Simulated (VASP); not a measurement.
Crystal: IrSe2.

```
CELL_PARAMETERS angstrom
0.00000 3.12178 3.12178
3.12178 0.00000 3.12178
3.12178 3.12178 0.00000
ATOMIC_POSITIONS crystal
Ir 0.00000 0.00000 0.00000
Se 0.25000 0.25000 0.25000
Se 0.75000 0.75000 0.75000
```

The cell comes from a database or a generator and needn't be the stable form of this composition.

Base run:

| Item | Value |
| --- | --- |
| Program | VASP 6.6.1 |
| Functional | PBE |
| Potentials or basis | VASP PAW PBE potentials, release 64 (Ir, Se) |
| Cutoff | 520 eV |
| k mesh | 5 × 5 × 5 |
| Occupations | gaussian, width 0.05 eV |
| Spin | collinear spin, ferromagnetic start |
| Starting moments | [0.6, 0.0, 0.0] μB |
| Fixed moment | 1 μB |
| Hubbard terms | Ir d U = 6 eV |

Its results: pressure -3.1 GPa; net moment 1.00 μB per cell; site moments Ir +1.47; Se -0.11 μB.

The run is repeated on the same cell with these changes: fixed moment from 1 μB to none; further incar settings from ALGO = Normal; EDIFF = 1e-06 to ALGO = Normal; EDIFF = 1e-06; NBANDS = 22. What comes out?

Pressure -6.4 GPa; net moment 0.49 μB per cell; site moments Ir +0.77; Se -0.07 μB.

Caveats: the total moment is fixed, so each spin has its own Fermi level (some runs).

Cost: of two timed runs behind this (PBE+U single point; inputs of 3 atoms), the shorter needed 42 s of wall time and the longer 75 s, on one MPI rank of Intel Xeon Platinum 8375C (Ice Lake). Launch command: `mpirun -np 1 vasp_std > vasp.out`. The hosts were shared with other jobs.
